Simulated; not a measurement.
**How many states can DFT+U reach in KEuS₂ in the NaFeO2-type structure?**

Computed with an electronic-structure code (plane waves, PAW): PBEsol+U, U_eff = 8.0 eV (Dudarev form) on Eu f, fully localised double counting, scalar-relativistic datasets, 420 eV, PAW set soft_2 (made for PBE), 6×6×6 mesh, Gaussian smearing of 0.05 eV.

```
CELL_PARAMETERS angstrom
2.03378 1.17420 7.38339
-2.03378 1.17420 7.38339
0.00000 -2.34840 7.38339
ATOMIC_POSITIONS crystal
K 0.50000 0.50000 0.50000
Eu 0.00000 0.00000 0.00000
S 0.26670 0.26670 0.26670
S 0.73330 0.73330 0.73330
```

The cell is an idealised prototype at the compound's measured volume; the real structure may be a distorted variant.

Cell and atoms stay fixed, and the cell was started in 11 ways, without spin–orbit coupling. The starts were built for 6 f electrons on Eu, a formal count that the converged states needn't keep. Starting moments of the plain starts: Eu2 6.00 μB (atoms counted from 1).

Energies count from the lowest free state found; constrained states (a lock kept on the moments, or spin off) can lie above or below free ones. A natural orbital (eigenvector of a shell's occupation matrix) is counted as filled above 0.75 (0.9 in a metal) and as partly filled from 0.35 up to that; ↑ and ↓ are the spin channels.

| state | reached from | ΔE (meV/atom) | gap (eV) | P (GPa) | cell spin moment (μB) | site spin moments (μB) | shell filling | Hubbard energy (eV/cell) | flags |
| --- | --- | --- | --- | --- | --- | --- | --- | --- | --- |
| 1 | from atoms, default search; from atoms, symmetry kept, no search; random orbitals: random mixtures, high spin (draw 5); 4 more | 0.0 | 0.60 | -0.2 | 6.00 | Eu 6.04; S -0.06 | Eu 6↑ 0↓, 6.10 e | 0.57 | – |
| 2 | random orbitals: single harmonics, high spin (draw 6); random orbitals: pairs of harmonics, high spin (draw 8); random orbitals: single harmonics, high spin (draw 1) | 12.0 | 0.61 | -0.3 | 6.00 | Eu 6.00; S -0.05 | Eu 6↑ 0↓, 6.06 e | 0.44 | – |
| 3 | random orbitals: single harmonics, lower spin (5+1 electrons) (draw 4) | 609.6 | 1.08 | -0.5 | 4.00 | Eu 4.02 | Eu 5↑ 1↓, 6.08 e | 0.48 | – |

The lowest free state (state 1) has a gap of 0.60 eV and a whole-number cell moment of 6 μB, as a collinear insulator must have. Its natural occupations are Eu2 spin up: 0.09 1.00 1.00 1.00 1.00 1.00 1.00; Eu2 spin down: 0.00 0.00 0.00 0.00 0.01 0.01 0.01. Since all bands are wholly filled or empty, the fractional occupations (0.09) come from mixing of the shell with the neighbours' orbitals (covalency), not from partly filled bands. The Hubbard potential on a natural orbital is U(½ − λ), so on Eu2 an orbital at λ = 1.00 is pushed 7.3 eV below one at λ = 0.09 of the same spin (U × 0.91). The gap is 0.60 eV; it is smaller, since bands have width and a band edge can belong to other orbitals than these.

State 2 lies 12.0 meV/atom higher, or 0.048 eV per cell. It has a gap of 0.61 eV and a whole-number cell moment of 6 μB, as a collinear insulator must have; natural occupations Eu2 spin up: 0.05 1.00 1.00 1.00 1.00 1.00 1.00; Eu2 spin down: 0.00 0.00 0.00 0.00 0.01 0.01 0.01. Both fill the same number of orbitals in each spin, so they differ in which orbitals are filled. With J = 0 the Hubbard energy is (U/2) Σ λ(1 − λ), a penalty on fractional natural occupations. The sums Σ λ(1 − λ) over the cell's shells are 0.14 for state 1 and 0.11 for state 2, which at U/2 = 4.00 eV give 0.57 and 0.44 eV per cell. Of the difference of 0.048 eV per cell, the Hubbard term gives -0.127 eV and all other terms 0.175 eV, so the other terms decide the order against the Hubbard term. The other terms are taken on each state's own density, so they aren't the result of a run without U.

State 3 lies 609.6 meV/atom higher, or 2.44 eV per cell. It has a gap of 1.08 eV and a whole-number cell moment of 4 μB, as a collinear insulator must have; natural occupations Eu2 spin up: 0.01 0.05 1.00 1.00 1.00 1.00 1.00; Eu2 spin down: 0.00 0.00 0.00 0.00 0.01 0.02 1.00. On Eu2, N↑ − N↓ is 4.00 in size in state 3 against 6.03 in state 1: with fewer parallel spins, state 3 lacks part of the exchange energy behind Hund's first rule. Its Hubbard energy is 0.48 eV per cell, against 0.57 eV in state 1. The two differ by 0.09 eV, within U times the program's tolerance on the occupations (0.02), so the Hubbard term itself makes little of the difference of 2.44 eV per cell, though U shapes both states.

With one Eu ion in the cell, Eu moments can't oppose each other.

In the lowest free state the fixed cell carries forces up to 0.16 eV/Å; relaxing would change energies and could change the order of close states.

The lowest state found needn't be the ground state of this level of theory. Without spin–orbit coupling, which is strong for such heavy shells, the order of states can differ from the real one. U is one value of a scan, not fitted to this compound, so the states needn't resemble the real material's. Gaps are Kohn–Sham gaps over the k-mesh alone and may be smaller between its points.

Run times: 11 timed runs behind this (inputs of 4 atoms) took 3.5 to 93 s of wall time each (median 19 s), on 4 threads of AMD EPYC 9R45 (Zen 5). Launch command: `dft run input.yaml --threads 4 --pin off --max-ram 6144MiB --backend cpu --events-out ev --progress --plain --runs-dir out`. The hosts were shared, and the program was a development build.
